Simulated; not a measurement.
# HfW2: a short molecular-dynamics run, part 2 of 2

Aim: set HfW2 (a distorted structure, 6 atoms, not relaxed) in motion for 30 steps of 0.5 fs under a Nosé-Hoover thermostat at 900 K, and see how temperature, energy and positions respond.

DFT LDA+U, plane waves, PAW, scalar-relativistic, no spin polarisation.

## 3. More of the same log

The log, continued:

```text
SCF iter   4: F=—  HF=-71466.888074 eV  |F-HF|=—  |Δ(HF+E_count)|=   6.32e-7  S|Δr|=    0.00e0  Δρ=1.36e-5  dr2=2.48e-7  ethr=2.22e-10  ⟨swp⟩=4.0  Hψ=4152  notcnv=0
SCF iter   5: F=-71466.888073 eV  HF=-71466.888074 eV  |F-HF|=1.25e-7  |Δ(HF+E_count)|=   3.52e-8  S|Δr|=    0.00e0  Δρ=5.52e-6  dr2=5.17e-8  ethr=2.22e-10  ⟨swp⟩=3.0  Hψ=2240  notcnv=0
SCF 3 converged in 5 iterations: F = -71466.888073 eV  dr2 = 5.17e-8
  Residual-converged pass: ⟨swp⟩=3.0  Hψ=2017  notcnv=0  max |occ|·‖R‖ = 6.2e-6 eV (tolerance 6.7e-6 eV)  dr2=5.24e-8  dr2_onsite=9.57e-8  max |Δocc| = 5.4e-11
md step     2: t =     1.00 fs  T =   919.8 K  F+E_penalty+E_count = -71466.88807346 eV  E_kin = 0.594440 eV  conserved = -71466.29363286 eV  (5 SCF iters)
[... from here on, the SCF cycles and remarks between the steps are left out ...]
md step     3: t =     1.50 fs  T =   930.2 K  F+E_penalty+E_count = -71466.89482025 eV  E_kin = 0.601186 eV  conserved = -71466.29363295 eV  (6 SCF iters)
md step     4: t =     2.00 fs  T =   941.0 K  F+E_penalty+E_count = -71466.90179854 eV  E_kin = 0.608162 eV  conserved = -71466.29363293 eV  (5 SCF iters)
md step     5: t =     2.50 fs  T =   952.1 K  F+E_penalty+E_count = -71466.90900133 eV  E_kin = 0.615361 eV  conserved = -71466.29363316 eV  (3 SCF iters)
md step     6: t =     3.00 fs  T =   963.6 K  F+E_penalty+E_count = -71466.91642097 eV  E_kin = 0.622775 eV  conserved = -71466.29363358 eV  (2 SCF iters)
md step     7: t =     3.50 fs  T =   975.4 K  F+E_penalty+E_count = -71466.92404978 eV  E_kin = 0.630396 eV  conserved = -71466.29363411 eV  (2 SCF iters)
md step     8: t =     4.00 fs  T =   987.5 K  F+E_penalty+E_count = -71466.93187985 eV  E_kin = 0.638215 eV  conserved = -71466.29363472 eV  (2 SCF iters)
md step     9: t =     4.50 fs  T =   999.9 K  F+E_penalty+E_count = -71466.93990310 eV  E_kin = 0.646224 eV  conserved = -71466.29363529 eV  (2 SCF iters)
md step    10: t =     5.00 fs  T =  1012.6 K  F+E_penalty+E_count = -71466.94811128 eV  E_kin = 0.654414 eV  conserved = -71466.29363567 eV  (6 SCF iters)
md step    11: t =     5.50 fs  T =  1025.5 K  F+E_penalty+E_count = -71466.95649596 eV  E_kin = 0.662777 eV  conserved = -71466.29363595 eV  (2 SCF iters)
md step    12: t =     6.00 fs  T =  1038.7 K  F+E_penalty+E_count = -71466.96504862 eV  E_kin = 0.671303 eV  conserved = -71466.29363632 eV  (2 SCF iters)
md step    13: t =     6.50 fs  T =  1052.1 K  F+E_penalty+E_count = -71466.97376058 eV  E_kin = 0.679982 eV  conserved = -71466.29363682 eV  (2 SCF iters)
md step    14: t =     7.00 fs  T =  1065.8 K  F+E_penalty+E_count = -71466.98262319 eV  E_kin = 0.688805 eV  conserved = -71466.29363750 eV  (3 SCF iters)
md step    15: t =     7.50 fs  T =  1079.6 K  F+E_penalty+E_count = -71466.99162749 eV  E_kin = 0.697764 eV  conserved = -71466.29363813 eV  (2 SCF iters)
md step    16: t =     8.00 fs  T =  1093.7 K  F+E_penalty+E_count = -71467.00076462 eV  E_kin = 0.706847 eV  conserved = -71466.29363867 eV  (2 SCF iters)
md step    17: t =     8.50 fs  T =  1107.9 K  F+E_penalty+E_count = -71467.01002558 eV  E_kin = 0.716047 eV  conserved = -71466.29363916 eV  (2 SCF iters)
md step    18: t =     9.00 fs  T =  1122.3 K  F+E_penalty+E_count = -71467.01940130 eV  E_kin = 0.725351 eV  conserved = -71466.29363965 eV  (2 SCF iters)
md step    19: t =     9.50 fs  T =  1136.9 K  F+E_penalty+E_count = -71467.02888267 eV  E_kin = 0.734752 eV  conserved = -71466.29364013 eV  (3 SCF iters)
md step    20: t =    10.00 fs  T =  1151.5 K  F+E_penalty+E_count = -71467.03846052 eV  E_kin = 0.744238 eV  conserved = -71466.29364049 eV  (6 SCF iters)
md step    21: t =    10.50 fs  T =  1166.3 K  F+E_penalty+E_count = -71467.04812563 eV  E_kin = 0.753800 eV  conserved = -71466.29364080 eV  (2 SCF iters)
md step    22: t =    11.00 fs  T =  1181.2 K  F+E_penalty+E_count = -71467.05786871 eV  E_kin = 0.763427 eV  conserved = -71466.29364116 eV  (2 SCF iters)
md step    23: t =    11.50 fs  T =  1196.2 K  F+E_penalty+E_count = -71467.06768046 eV  E_kin = 0.773109 eV  conserved = -71466.29364163 eV  (2 SCF iters)
md step    24: t =    12.00 fs  T =  1211.3 K  F+E_penalty+E_count = -71467.07755149 eV  E_kin = 0.782836 eV  conserved = -71466.29364223 eV  (2 SCF iters)
md step    25: t =    12.50 fs  T =  1226.4 K  F+E_penalty+E_count = -71467.08747233 eV  E_kin = 0.792597 eV  conserved = -71466.29364286 eV  (3 SCF iters)
md step    26: t =    13.00 fs  T =  1241.5 K  F+E_penalty+E_count = -71467.09743356 eV  E_kin = 0.802382 eV  conserved = -71466.29364346 eV  (2 SCF iters)
md step    27: t =    13.50 fs  T =  1256.7 K  F+E_penalty+E_count = -71467.10742557 eV  E_kin = 0.812180 eV  conserved = -71466.29364396 eV  (2 SCF iters)
md step    28: t =    14.00 fs  T =  1271.8 K  F+E_penalty+E_count = -71467.11743877 eV  E_kin = 0.821981 eV  conserved = -71466.29364445 eV  (2 SCF iters)
md step    29: t =    14.50 fs  T =  1287.0 K  F+E_penalty+E_count = -71467.12746347 eV  E_kin = 0.831773 eV  conserved = -71466.29364498 eV  (2 SCF iters)
iter 1 solved again at ethr=4.01e-7 eV; its pass at ethr=1.00e-1 eV (dr2=4.33e-4 eV) is discarded
SCF iter   1: F=—  HF=-71467.137521 eV  |F-HF|=—  |Δ(HF+E_count)|=         —  Δρ=3.03e-4  dr2=1.20e-4  ethr=4.01e-7  ⟨swp⟩=8.7  Hψ=5551  notcnv=0
preconditioner: auto → Kerker (q_TF=auto, 2.691 Å⁻¹)  [metal: Δε(μ)=0.031 eV  Ē_g=8.956 eV  σ=0.150 eV  W_gap=0.14  n_scr=50 (ndim 8)  ℏωp=26.6 eV  f_vac=0.000  D(μ)=7.73/eV (n_scr^D=64)]
SCF iter   2: F=—  HF=-71467.137502 eV  |F-HF|=—  |Δ(HF+E_count)|=   1.90e-5  S|Δr|=    0.00e0  Δρ=1.74e-4  dr2=4.36e-5  ethr=1.11e-7  ⟨swp⟩=2.0  Hψ=1858  notcnv=0
SCF iter   3: F=—  HF=-71467.137491 eV  |F-HF|=—  |Δ(HF+E_count)|=   1.07e-5  S|Δr|=    0.00e0  Δρ=4.67e-5  dr2=5.52e-6  ethr=4.04e-8  ⟨swp⟩=3.0  Hψ=2042  notcnv=0
iter 4 solved again at ethr=3.17e-10 eV; its pass at ethr=5.11e-9 eV (dr2=3.42e-7 eV) is discarded
SCF iter   4: F=—  HF=-71467.137490 eV  |F-HF|=—  |Δ(HF+E_count)|=   8.45e-7  S|Δr|=    0.00e0  Δρ=1.62e-5  dr2=3.51e-7  ethr=3.17e-10  ⟨swp⟩=4.0  Hψ=4032  notcnv=0
SCF iter   5: F=—  HF=-71467.137490 eV  |F-HF|=—  |Δ(HF+E_count)|=   4.14e-8  S|Δr|=    0.00e0  Δρ=7.14e-6  dr2=9.22e-8  ethr=3.17e-10  ⟨swp⟩=4.0  Hψ=2371  notcnv=0
SCF iter   6: F=-71467.137490 eV  HF=-71467.137490 eV  |F-HF|=7.32e-9  |Δ(HF+E_count)|=   7.36e-8  S|Δr|=    0.00e0  Δρ=2.85e-6  dr2=1.17e-8  ethr=8.54e-11  ⟨swp⟩=4.0  Hψ=2295  notcnv=0
SCF 31 converged in 6 iterations: F = -71467.137490 eV  dr2 = 1.17e-8
  Residual-converged pass: ⟨swp⟩=2.6  Hψ=1723  notcnv=0  max |occ|·‖R‖ = 6.3e-6 eV (tolerance 6.7e-6 eV)  dr2=1.19e-8  dr2_onsite=2.93e-9  max |Δocc| = 4.2e-11
md step    30: t =    15.00 fs  T =  1302.1 K  F+E_penalty+E_count = -71467.13748996 eV  E_kin = 0.841547 eV  conserved = -71466.29364541 eV  (6 SCF iters)
NSCF: frozen V_eff on 14 k-points
the band table was solved once a step of the walk had ended and its energy, with any forces and stress, was formed, with the checks that follow a solve (2536 applications of the Hamiltonian). They found nothing against the state; the energy, forces and stress were not computed again (output.eigenvalues in the input reference)
SCF converged after 6 iterations
Stability not checked: this state was not tested for a lower state beside it, because cold or Methfessel-Paxton smearing, or corrected tetrahedra, fill the levels in a way that the test cannot read (fill_not_monotonic; see scf.lower_state_search)
Free energy (F): -71467.137490 eV
Harris-Foulkes:  -71467.137490 eV  (|F-HF|=7.32e-9)
Internal energy: -71467.106704 eV  (E = F + TS)
E sigma→0 (E₀):  -71467.127228 eV
Entropy (-TS):   -0.030786 eV (-5.131 meV/atom)
Fermi energy:    18.898245 eV
Step filling:    the computed levels leave a gap of 0.0316 eV = 0.2 smearing widths at the electron count; against every level under it full and every level over it empty, smearing changes F+E_penalty+E_count by -18.025 meV and its σ→0 estimate by -7.763 meV
--- Per-component energies (eV) ---
  E_band       = -483.693279
  E_kinetic    = 2629.635983
  E_local      = -13759.229760  (includes V_loc(G=0)·N_el)
  E_nonlocal   = -2439.159919
  E_hartree    = 6124.085129
  E_xc         = -1646.681536
  E_vxc        = -1477.906654  (∫ρ·V_xc dr)
  E_hubbard    = 4.968759  (on-site DFT+U / exact-exchange correction)
  E_vhub       = -0.133259  (the Hubbard potential's part of the band-sum identity)
  E_paw        = -46606.913885  (= ΣΔE_a)
  E_vpaw       = 2314.928979  (= ΣTr[D̂ρ^β])
  E_aug_tail   = -0.000252  (compensation charges beyond the density's cutoff)
  E_ewald      = -15779.858320
  E_core_change = 6.047097  (= ΣΔE_core)
  E_smearing   = -0.030786  (= −TS)
  E_closure    = 0.000000  (closes the sum)
  Σ components = -71467.137490   (vs F -71467.137490, Δ=0.00e0)
--- Forces (eV/Å), atoms counted from 1 ---
  atom   1  W     -1.65926275    -1.40979480    -0.34246269
  atom   2  W     -1.76372716     0.25499293     1.49251009
  atom   3  W      2.51843664    -0.24833674    -0.68505469
  atom   4  W      1.33499463    -0.03790996    -0.78810421
  atom   5  Hf    -1.11053434     0.82634797     0.05382048
  atom   6  Hf     0.68017123     0.61464996     0.26924156
  max |Σ_I F_I| component: 7.82e-5 eV/Å
--- Band table (eV; the first three rows and the last of 14) ---
  k-point 0: bands = ["-54.7976", "-54.6894", "-54.6595", "-54.6270", "-42.9864", "-42.9430", "-19.9365", "-19.3448", "-19.3129", "-19.2646", "-19.1450", "-19.0785", "-18.6267", "-18.6033", "-18.5882", "-18.4390", "-18.4274", "-18.3628", "-11.6970", "-11.6497", "-11.6175", "-11.5502", "-11.5059", "-11.4809", "6.9755", "6.9804", "6.9832", "6.9849", "6.9866", "6.9940", "6.9948", "7.0199", "7.0203", "7.0276", "7.0295", "7.0333", "7.0393", "7.0400", "10.8196", "13.4410", "14.5644", "14.6886", "14.7798", "15.9404", "15.9668", "16.1039", "16.4557", "16.5541", "18.2929", "18.3535", "18.7327", "18.8420", "18.9569", "19.7178", "19.9963", "20.0274", "20.3525", "20.4262", "20.8850", "20.9914", "21.0302", "21.1302", "22.2176", "22.2986", "22.6679"]
  k-point 1: bands = ["-54.7825", "-54.6897", "-54.6770", "-54.6240", "-42.9855", "-42.9438", "-19.7560", "-19.3329", "-19.2362", "-19.1821", "-19.1325", "-19.0402", "-18.7368", "-18.6690", "-18.6257", "-18.6168", "-18.4539", "-18.3993", "-11.6985", "-11.6459", "-11.6206", "-11.5465", "-11.5159", "-11.4773", "6.9764", "6.9801", "6.9836", "6.9850", "6.9870", "6.9946", "6.9956", "7.0195", "7.0201", "7.0263", "7.0285", "7.0329", "7.0393", "7.0401", "11.9668", "13.9039", "14.9147", "15.0568", "15.1445", "15.3110", "16.3574", "16.4035", "16.8456", "16.9535", "17.4350", "17.8968", "17.9971", "18.2010", "18.2508", "18.9222", "19.7881", "19.8466", "20.0806", "20.2532", "20.4334", "20.8885", "21.1591", "21.3146", "21.9043", "22.1801", "22.6900"]
  k-point 2: bands = ["-54.7822", "-54.6893", "-54.6790", "-54.6228", "-42.9858", "-42.9436", "-19.7897", "-19.2947", "-19.2724", "-19.1747", "-19.0618", "-19.0269", "-18.7592", "-18.7301", "-18.6522", "-18.6008", "-18.4419", "-18.3756", "-11.6973", "-11.6479", "-11.6207", "-11.5548", "-11.5061", "-11.4785", "6.9767", "6.9804", "6.9828", "6.9852", "6.9864", "6.9943", "6.9950", "7.0196", "7.0202", "7.0267", "7.0288", "7.0334", "7.0396", "7.0402", "11.9703", "13.8737", "14.9419", "14.9902", "15.1450", "15.2810", "16.2875", "16.3972", "16.8827", "16.9350", "17.4756", "17.8513", "17.9192", "18.1397", "18.2331", "18.8598", "19.9084", "20.0340", "20.1689", "20.2410", "20.4356", "20.9990", "21.2230", "21.3999", "22.0585", "22.1613", "22.7524"]
  k-point 13: bands = ["-54.7652", "-54.7144", "-54.6661", "-54.6271", "-42.9841", "-42.9452", "-19.6338", "-19.2673", "-19.1955", "-19.1303", "-19.0893", "-19.0326", "-18.7940", "-18.7594", "-18.6789", "-18.6718", "-18.5496", "-18.4129", "-11.7033", "-11.6357", "-11.6269", "-11.5393", "-11.5287", "-11.4724", "6.9784", "6.9810", "6.9839", "6.9854", "6.9872", "6.9943", "6.9954", "7.0188", "7.0200", "7.0257", "7.0287", "7.0328", "7.0374", "7.0397", "13.3345", "14.2811", "14.5440", "15.0105", "15.7053", "15.7785", "16.3599", "16.5650", "16.8000", "17.0152", "17.1185", "17.1826", "17.6306", "17.9350", "18.0728", "18.1866", "18.9129", "19.3116", "19.3782", "19.9592", "20.7962", "21.4156", "21.4716", "22.0456", "22.1325", "22.4610", "22.5135"]
Occupation matrices written to <dir>
--- MD trajectory: 30 steps, t = 0.0 → 15.0 fs ---
  final state: T = 1302.1 K   F+E_penalty+E_count = -71467.13748996 eV   E_kin = 0.841547 eV
  conserved energy: peak-to-peak 1.268e-5 eV (2.113e-6 eV/atom) over 15.0 fs
```

It took 3.6 min on 2 threads of Arm Neoverse V1, shared host; peak memory 0.63 GiB.

## 4. Frames and traces

The trajectory, every 2 steps (energies from step 0); msd is the mean square displacement from the start, the centre of mass held:

```
time (fs)  T (K)  potential energy change (meV/atom)  conserved energy change (meV/atom)  msd W (Å²)  msd Hf (Å²)
      0.0    900                                 0.0                                0.00       0.000        0.000
      1.0    920                                -2.1                                0.00       0.000        0.000
      2.0    941                                -4.4                                0.00       0.000        0.000
      3.0    964                                -6.9                                0.00       0.000        0.000
      4.0    987                                -9.4                                0.00       0.000        0.000
      5.0   1013                               -12.1                                0.00       0.000        0.000
      6.0   1039                               -15.0                                0.00       0.001        0.000
      7.0   1066                               -17.9                                0.00       0.001        0.000
      8.0   1094                               -20.9                                0.00       0.001        0.000
      9.0   1122                               -24.0                                0.00       0.001        0.000
     10.0   1152                               -27.2                                0.00       0.002        0.000
     11.0   1181                               -30.4                                0.00       0.002        0.000
     12.0   1211                               -33.7                                0.00       0.002        0.001
     13.0   1242                               -37.0                                0.00       0.003        0.001
     14.0   1272                               -40.4                                0.00       0.003        0.001
     15.0   1302                               -43.7                                0.00       0.004        0.001
```

time (fs), T (K) and a bar:
```
      0.0        900 
      0.5        910 #
      1.5        930 ##
      2.0        941 ###
      2.5        952 ####
      3.5        975 ######
      4.0        987 #######
      4.5       1000 #######
      5.0       1013 ########
      6.0       1039 ##########
      6.5       1052 ###########
      7.0       1066 ############
      8.0       1094 ##############
      8.5       1108 ################
      9.0       1122 #################
     10.0       1152 ###################
     10.5       1166 ####################
     11.0       1181 #####################
     11.5       1196 ######################
     12.5       1226 ########################
     13.0       1242 #########################
     13.5       1257 ###########################
     14.5       1287 #############################
     15.0       1302 ##############################
```

## 5. Positions and forces

Extended XYZ, with forces in eV/Å:

```xyz
6
Lattice="-0.011 3.891 3.876 3.873 -0.010 3.875 3.873 3.889 -0.010" Properties=species:S:1:pos:R:3:forces:R:3 pbc="T T T" time_fs=2.0 T=941 dE=-0.0265
W     5.033    4.911    4.708   -2.316   -2.164   -0.039
W     5.001    2.911    2.821   -2.042    0.370    1.268
W     2.786    2.895    4.799    2.880    0.777   -0.845
W     2.792    4.808    2.929    1.863   -0.199   -0.551
Hf    0.124    3.737    3.815   -1.139    0.713   -0.089
Hf    1.853    1.845    1.828    0.755    0.503    0.255
6
Lattice="-0.011 3.891 3.876 3.873 -0.010 3.875 3.873 3.889 -0.010" Properties=species:S:1:pos:R:3:forces:R:3 pbc="T T T" time_fs=4.0 T=987 dE=-0.0566
W     5.028    4.907    4.716   -2.227   -2.074   -0.094
W     4.998    2.911    2.817   -2.016    0.369    1.336
W     2.785    2.903    4.798    2.849    0.630   -0.847
W     2.798    4.809    2.929    1.798   -0.182   -0.583
Hf    0.124    3.734    3.812   -1.147    0.732   -0.069
Hf    1.855    1.843    1.828    0.744    0.526    0.256
6
Lattice="-0.011 3.891 3.876 3.873 -0.010 3.875 3.873 3.889 -0.010" Properties=species:S:1:pos:R:3:forces:R:3 pbc="T T T" time_fs=5.5 T=1025 dE=-0.0812
W     5.024    4.903    4.722   -2.156   -1.999   -0.133
W     4.996    2.911    2.814   -1.993    0.364    1.379
W     2.784    2.909    4.798    2.819    0.515   -0.842
W     2.802    4.810    2.929    1.744   -0.167   -0.608
Hf    0.125    3.732    3.809   -1.150    0.745   -0.054
Hf    1.857    1.841    1.829    0.736    0.542    0.257
6
Lattice="-0.011 3.891 3.876 3.873 -0.010 3.875 3.873 3.889 -0.010" Properties=species:S:1:pos:R:3:forces:R:3 pbc="T T T" time_fs=7.5 T=1080 dE=-0.1163
W     5.019    4.897    4.730   -2.057   -1.891   -0.183
W     4.993    2.911    2.811   -1.955    0.352    1.427
W     2.783    2.917    4.797    2.770    0.359   -0.828
W     2.809    4.811    2.929    1.668   -0.145   -0.643
Hf    0.125    3.730    3.805   -1.150    0.763   -0.033
Hf    1.859    1.839    1.829    0.724    0.562    0.259
6
Lattice="-0.011 3.891 3.876 3.873 -0.010 3.875 3.873 3.889 -0.010" Properties=species:S:1:pos:R:3:forces:R:3 pbc="T T T" time_fs=9.5 T=1137 dE=-0.1536
W     5.013    4.892    4.738   -1.955   -1.772   -0.229
W     4.989    2.911    2.807   -1.912    0.334    1.462
W     2.784    2.925    4.796    2.713    0.199   -0.804
W     2.816    4.812    2.929    1.587   -0.120   -0.680
Hf    0.125    3.728    3.801   -1.146    0.780   -0.011
Hf    1.862    1.838    1.830    0.713    0.580    0.261
6
Lattice="-0.011 3.891 3.876 3.873 -0.010 3.875 3.873 3.889 -0.010" Properties=species:S:1:pos:R:3:forces:R:3 pbc="T T T" time_fs=11.0 T=1181 dE=-0.1826
W     5.009    4.887    4.744   -1.876   -1.679   -0.262
W     4.986    2.912    2.805   -1.876    0.317    1.480
W     2.784    2.931    4.795    2.665    0.078   -0.779
W     2.821    4.813    2.928    1.522   -0.099   -0.708
Hf    0.125    3.726    3.798   -1.140    0.792    0.006
Hf    1.864    1.837    1.830    0.705    0.591    0.263
6
Lattice="-0.011 3.891 3.876 3.873 -0.010 3.875 3.873 3.889 -0.010" Properties=species:S:1:pos:R:3:forces:R:3 pbc="T T T" time_fs=13.0 T=1242 dE=-0.2221
W     5.002    4.880    4.752   -1.769   -1.547   -0.303
W     4.981    2.912    2.802   -1.823    0.288    1.493
W     2.785    2.940    4.794    2.595   -0.085   -0.737
W     2.828    4.814    2.928    1.431   -0.070   -0.748
Hf    0.124    3.724    3.794   -1.127    0.810    0.030
Hf    1.867    1.835    1.831    0.693    0.604    0.266
6
Lattice="-0.011 3.891 3.876 3.873 -0.010 3.875 3.873 3.889 -0.010" Properties=species:S:1:pos:R:3:forces:R:3 pbc="T T T" time_fs=15.0 T=1302 dE=-0.2622
W     4.996    4.874    4.759   -1.659   -1.410   -0.342
W     4.976    2.912    2.800   -1.764    0.255    1.493
W     2.787    2.948    4.793    2.518   -0.248   -0.685
W     2.836    4.815    2.927    1.335   -0.038   -0.788
Hf    0.124    3.722    3.790   -1.111    0.826    0.054
Hf    1.870    1.834    1.831    0.680    0.615    0.269
```

## 6. Outcome

This closing draws on all 2 parts.

| quantity | value |
| --- | --- |
| length | 30 steps of 0.5 fs |
| temperature, first and last step | 900 and 1302 K |
| temperature, second half | mean 1190 K, from 1080 to 1302 K |
| potential energy, second half | -31 meV/atom from the start |
| largest change of the conserved energy | 0.00 meV/atom |
| mean square displacement, second half | W 0.002, Hf 0.001 Å² |

Against a set 900 K the second half averages 1190 K, going from 1080 to 1302 K over that half; the potential energy of that half lies 31 meV/atom under the start, so the atoms have moved to lower-lying arrangements, and the energy set free heats the cell. The conserved energy strays from its start by at most 0.00 meV/atom, under 0.1 % of the mean kinetic energy, which is good for a step of 0.5 fs. No atom gets farther than 0.08 Å from its start, with the drift of the whole removed, against a typical distance of 2.6 Å between sites at the start. Settings off the usual here: hamiltonian.hubbard, scf.algorithm. Averages from a run of 15 fs with 6 atoms are rough. The k-mesh is coarse for this cell.
